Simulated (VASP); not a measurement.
# VASP inputs for ZrO$_{2}$ (rutile)

INCAR

```
NSW = 0
LCHARG = .TRUE.
GGA = PS
LREAL = .FALSE.
ISIF = 2
LWAVE = .FALSE.
SIGMA = 0.01
NELM = 120
IBRION = -1
EDIFF = 1E-7
PREC = Accurate
LELF = .TRUE.
ISMEAR = 0
ENCUT = 520
LASPH = .TRUE.
NBANDS = 33
```

KPOINTS

```
KPOINTS created by Atomic Simulation Environment
0
Gamma
6 6 8
0 0 0
```

KPOINTS_OPT

```
special points
6
Reciprocal
0.0000000000 0.0000000000 0.0000000000 1
0.0000000000 0.5000000000 0.0000000000 1
0.5000000000 0.5000000000 0.0000000000 1
0.0000000000 0.0000000000 0.5000000000 1
0.0000000000 0.5000000000 0.5000000000 1
0.5000000000 0.5000000000 0.5000000000 1
```

POSCAR

```
Zr O
 1.0000000000000000
     4.8677747559535103    0.0000000000000000    0.0000000000000000
     0.0000000000000000    4.8677747559535103    0.0000000000000000
     0.0000000000000000    0.0000000000000000    3.2571946823562383
 Zr  O
   2   4
Cartesian
 -0.0000000000000000  0.0000000000000000  0.0000000000000000
  2.4338873779767551  2.4338873779767551  1.6285973411781192
  1.4884055423670250  1.4884055423670250  0.0000000000000000
  0.9454818356097304  3.9222929203437800  1.6285973411781192
  3.9222929203437800  0.9454818356097304  1.6285973411781192
  3.3793692135864855  3.3793692135864855  0.0000000000000000
```

VASP ran with the recommended PBE PAW datasets (48 valence electrons in the cell).

Task: Predict the results.

Result: gap between bands v and c 3.54 eV; least direct gap 3.55 eV; pressure -2.2 GPa; largest force 0.03 eV/Å.

Band v is the last that the valence electrons fill when counted band by band, and c is the next. Levels in eV from the top of v:

```csv
point,v−1,v,c,c+1
Γ,-0.54,0.00,3.55,3.72
X,-0.65,-0.65,4.16,4.16
M,-0.80,-0.80,3.61,3.61
Z,-0.84,-0.84,4.82,4.82
R,-0.92,-0.92,3.54,3.54
A,-0.48,-0.48,4.35,4.35
```

Run time: the PBEsol single point behind this (6 atoms in its input) took 80 s of wall time on one MPI rank of Intel Xeon Platinum 8488C. Command: `mpirun -np 1 vasp_std`. The host was shared, so the time is rough.
